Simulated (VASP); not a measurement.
# HgSe (P3_121) in VASP: further runs, part 2 of 2

VASP 6.6.1. Earlier steps stand in the parts before.

**5. Relaxation of cell and atoms, PBE, target pressure 2.25 GPa, at which the enthalpy is minimised**

This run uses another cell than the first one, of 26.03 Å³/atom, 1.075 times its volume.

Contents of INCAR:

```
PREC = Accurate
ENCUT = 600
EDIFF = 1E-7
ISMEAR = 0
SIGMA = 0.03
LREAL = F
LASPH = T
NELM = 80
ALGO = Normal
ISIF = 3
LWAVE = F
LCHARG = F
GGA = PE
IBRION = 2
NSW = 90
EDIFFG = -0.005
PSTRESS = 22.5
KPAR = 2
```

Contents of KPOINTS:

```
regular mesh
0
Gamma
  9 9 3
```

Contents of POSCAR:

```
HgSe                                    
1.0
    4.3002252488     -0.0000000000      0.0000000000
   -2.1501126244      3.7241043197      0.0000000000
   -0.0000000000      0.0000000000      9.7524921468
  Hg              Se            
     3     3
Direct
     0.6757371197339715    0.0000000000000000    0.3333333300000021
     0.9999999999975706    0.6757371197291132    0.6666666699999979
     0.3242628802684577    0.3242628802708870    0.0000000000000000
     0.5276816718620334    0.0000000000000000    0.8333333300000021
     0.0000000000011834    0.5276816718644004    0.1666666699999979
     0.4723183281367832    0.4723183281355998    0.5000000000000000
```

Potentials or basis: VASP PAW PBE potentials, release 64 (Hg, Se).

Started as:

```sh
cat potpaw_PBE.64/Hg/POTCAR potpaw_PBE.64/Se/POTCAR > POTCAR
mpirun -np 2 vasp_std > vasp.out
```

OUTCAR:

```text
PREC = Accurate
   ENCUT = 600
   EDIFF = 1E-7
   ISMEAR = 0
   LREAL = F
   LASPH = T
   NELM = 80
   ISIF = 3
   GGA = PE
   IBRION = 2
   NSW = 90
   EDIFFG = -0.005
   PSTRESS = 22.5

 ion  position               nearest neighbor table
   1  0.676  0.000  0.333-   5 2.56   6 2.56   5 3.05   6 3.05
   2  1.000  0.676  0.667-   4 2.56   6 2.56   4 3.05   6 3.05
   3  0.324  0.324  0.000-   5 2.56   4 2.56   5 3.05   4 3.05
   4  0.528  0.000  0.833-   2 2.56   3 2.56   2 3.05   3 3.05
   5  0.000  0.528  0.167-   1 2.56   3 2.56   1 3.05   3 3.05
   6  0.472  0.472  0.500-   2 2.56   1 2.56   2 3.05   1 3.05

  LATTYP: Found a hexagonal cell.
 ALAT       =     4.3002252488
 C/A-ratio  =     2.2679026289

  Lattice vectors:

 A1 = (   4.3002252488,   0.0000000000,   0.0000000000)
 A2 = (  -2.1501126244,   3.7241043197,   0.0000000000)
 A3 = (   0.0000000000,   0.0000000000,   9.7524921468)

Analysis of symmetry for initial positions (statically):
=====================================================================
 Subroutine PRICEL returns:
[... 187 lines left out ...]

  FORCE on cell =-STRESS in cart. coord.  units (eV):
  Direction    XX          YY          ZZ          XY          YZ          ZX
  --------------------------------------------------------------------------------------
  -------------------------------------------------------------------------------------
  Total        2.1711885      2.1711885      2.2671184      0.0000000      0.0000000      0.0000000
  in kB       22.2730380     22.2730381     23.2571308      0.0000000      0.0000000      0.0000000
  external PRESSURE =       0.1010690 kB  Pullay stress =      22.5000000 kB
[... 197 lines left out ...]
--------------------------------------- Ionic step        6  -------------------------------------------

 number of electron      54.0000002 magnetization

 Free energy of the ion-electron system (eV)
  ---------------------------------------------------
  ext. energy  EPLUGINS =         0.00000000
  ---------------------------------------------------
  free energy    TOTEN  =       -11.96657490 eV

  energy without entropy =      -11.96657490  energy(sigma->0) =      -11.96657490

 E-fermi :   2.2100     XC(G=0):  -9.6388

 val. band max:        2.0875809574   @ k =   0.0000   0.0000   0.3333
 cond. band min:       2.6971232415   @ k =   0.0000   0.0000   0.0000
 fundamental gap:      0.6095422841
 Fermi energy:         2.2100380416

 k-point     1 :       0.0000    0.0000    0.0000
  band No.  band energies     occupation
      1     -11.2470      2.00000
      2     -10.4864      2.00000
      3     -10.4864      2.00000
      4      -5.0247      2.00000
      5      -5.0247      2.00000
      6      -4.7011      2.00000
[... 829 lines left out ...]
     31       6.1622      0.00000
     32       6.8325      0.00000

 [... further k-points ...]

------------------------ aborting loop because EDIFF is reached ----------------------------------------

  FORCE on cell =-STRESS in cart. coord.  units (eV):
  Direction    XX          YY          ZZ          XY          YZ          ZX
  --------------------------------------------------------------------------------------
  -------------------------------------------------------------------------------------
  Total        2.2008376      2.2008376      2.2035059      0.0000000      0.0000000      0.0000000
  in kB       22.5730884     22.5730886     22.6004567      0.0000000      0.0000000      0.0000000
  external PRESSURE =       0.0822112 kB  Pullay stress =      22.5000000 kB
[... 25 lines left out ...]
  energy  without entropy=      -11.9665749035  energy(sigma->0) =      -11.96657490

  enthalpy is  TOTEN    =        -9.7728633293 eV   P V=        2.1937115742

 reached required accuracy - stopping structural energy minimisation
```

OSZICAR:

```text
N       E                     dE             d eps       ncg     rms          rms(c)
DAV:   1     0.428638552182E+03    0.42864E+03   -0.27596E+04  1984   0.172E+03
DAV:   2     0.144609006135E+02   -0.41418E+03   -0.40383E+03  2160   0.377E+02
DAV:   3    -0.127014380776E+02   -0.27162E+02   -0.26796E+02  2400   0.909E+01
DAV:   4    -0.130318298097E+02   -0.33039E+00   -0.33008E+00  2080   0.992E+00
[... 49 lines left out ...]
DAV:   3    -0.119665818935E+02    0.32419E-04   -0.81757E-05  2288   0.587E-02    0.452E-02
DAV:   4    -0.119665754132E+02    0.64803E-05   -0.17783E-05  2216   0.282E-02    0.617E-03
DAV:   5    -0.119665746042E+02    0.80895E-06   -0.65454E-06  2184   0.240E-02    0.419E-03
DAV:   6    -0.119665748221E+02   -0.21791E-06   -0.64259E-07  2072   0.502E-03    0.206E-03
DAV:   7    -0.119665749035E+02   -0.81423E-07   -0.19261E-08  1072   0.995E-04
   6 F= -.97728633E+01 E0= -.97728633E+01  d E =-.268027E-04
```

CONTCAR:

```text
HgSe
   1.00000000000000
     4.2951636725220794   -0.0000000000000000    0.0000000000000000
    -2.1475818362610397    3.7197208684892087   -0.0000000000000000
    -0.0000000000000000   -0.0000000000000000    9.7772680517680239
  Hg              Se
     3     3
Direct
     0.6758913753711051    0.0000000000000000    0.3333333300000021
     0.9999999999975631    0.6758913753662313    0.6666666699999979
     0.3241086246313318    0.3241086246337687    0.0000000000000000
     0.5273597454361799    0.0000000000000000    0.8333333300000021
     0.0000000000012014    0.5273597454385756    0.1666666699999979
     0.4726402545626259    0.4726402545614246    0.5000000000000000

  0.00000000E+00  0.00000000E+00  0.00000000E+00
  0.00000000E+00  0.00000000E+00  0.00000000E+00
  0.00000000E+00  0.00000000E+00  0.00000000E+00
  0.00000000E+00  0.00000000E+00  0.00000000E+00
  0.00000000E+00  0.00000000E+00  0.00000000E+00
  0.00000000E+00  0.00000000E+00  0.00000000E+00
```

Wall time 3.1 min (2 MPI ranks of Intel Xeon 6975P-C (Granite Rapids), shared host); peak memory 0.42 GiB.

What came out:

| Quantity | Value |
| --- | --- |
| Free energy | -11.9666 eV |
| Relaxed volume | 26.03 Å³/atom |
| Relaxed cell | a = 4.295 Å, b = 4.295 Å, c = 9.777 Å, α = 90.00°, β = 90.00°, γ = 120.00° |
| Space group after relaxing (to 0.05 Å) | P3_121 (No. 152) |
| Energy change on relaxing (the enthalpy is what falls) | -0.1 meV/atom |
| Ionic steps | 6 |
| Pressure after relaxing | 2.3 GPa |
| Largest force after relaxing | 0.003 eV/Å |
| Band gap on the k mesh | 0.61 eV, indirect (least direct gap 0.67 eV) |

Forces in eV/Å, atoms in the order of the input:
```
Hg   0.003  0.000  0.000
Hg  -0.002  0.003  0.000
Hg  -0.002 -0.003  0.000
Se   0.001  0.000  0.000
Se   0.000  0.000  0.000
Se   0.000  0.000  0.000
```

Step by step:
```
step  energy change (eV)  largest force (eV/Å)  pressure (GPa)  volume (Å³)
   1              0.0000                0.0049            2.26       156.18
   2             -0.0006                0.0053            2.24       156.22
   3             -0.0013                0.0058            2.22       156.27
   4             -0.0028                0.0069            2.18       156.37
   5             -0.0021                0.0064            2.21       156.33
   6             -0.0005                0.0035            2.26       156.21
```

Final structure:
```
Hg Se
1.0
     4.29516    0.00000    0.00000
    -2.14758    3.71972    0.00000
     0.00000    0.00000    9.77727
Hg Se
3 3
Direct
  0.67589 0.00000 0.33333
  0.00000 0.67589 0.66667
  0.32411 0.32411 0.00000
  0.52736 0.00000 0.83333
  0.00000 0.52736 0.16667
  0.47264 0.47264 0.50000
```

Caveat: the cell is relaxed towards a set pressure, so the enthalpy falls and the energy may rise; spin-orbit coupling is left out, which moves the levels of the heavy elements; an odd mesh through Γ misses points on the zone boundary, where band edges often lie.
